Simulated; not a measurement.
# Notes on PbBrF

```xyz
6
Lattice="4.1617 -0.0062 -0.0984 -0.0062 4.1907 -0.0203 -0.1786 -0.0368 7.3310" Properties=species:S:1:pos:R:3 pbc="T T T"
Pb    0.0008    2.2736    1.3340
Pb    2.0722    4.1080    5.8221
F     4.1235    4.1721   -0.0744
F     2.1309    2.0171    0.1270
Br    0.0630    2.2076    4.6886
Br    2.1119    0.1924    2.5005
```

Method: r2SCAN, no spin polarisation; PAW, plane waves to 500 eV, 4×4×3 (shifted by 0.5, 0, 0 steps) mesh, fermi-dirac occupations (width 0.1 eV), atoms fixed.

Question: Which atom feels the largest force, and which way?

Answer: The largest is on Pb1: 1.24 eV/Å, components (0.30, -0.41, 1.13). It makes 142° with the line to a nearest neighbour, F3 at 2.31 Å, pointing away from it.

Question: What do density and ELF say about some of the short contacts?

Answer: Pb–F at 2.31 Å: least valence density 0.38 e/Å³ and ELF 0.13 there, a closed-shell (ionic or weak) contact. Br–Pb at 2.99 Å: least valence density 0.22 e/Å³ and ELF 0.19 there, a closed-shell (ionic or weak) contact. Br–F at 2.99 Å: least valence density 0.10 e/Å³ and ELF 0.04 there, a closed-shell (ionic or weak) contact. Both are smooth PAW fields, read partly inside the augmentation spheres.

Question: What is the band gap?

Answer: The gap on the k mesh is 3.37 eV; the mesh may miss the band edges, so the true gap of this level can be smaller.

Question: Is the cell too large or too small?

Answer: The pressure is 4.6 GPa (compression positive), so with the atoms held at these fractions the cell would first expand; the forces are large, so a full relaxation may end otherwise. The principal stresses 2.2, 4.4, 7.2 GPa differ, so its shape would change too.

Question: Is it stable against the elements?

Answer: -1.79 eV an atom against the elements' usual phases (free molecules for gases, crystals otherwise, with no correction for O₂ or N₂), so it is bound against them; other compounds may still compete. Relaxing would lower it.

Question: Which orbitals make up the band edges?

Answer: Within 0.7 eV of the edges, the states project mainly on Br p (80 %) below the gap and on Pb p (78 %) above it.

Origin: a known structure type with other elements, at an estimated volume, so it need not be a known compound. Caveats: an odd or shifted mesh can miss the band edges, so this level's true gap may be smaller; no spin-orbit coupling, which can shift this gap by tenths of an eV.

Timing: the run behind this (6 atoms in its input) took 33 s (wall time) on one thread (processor not recorded). The program was a development build.
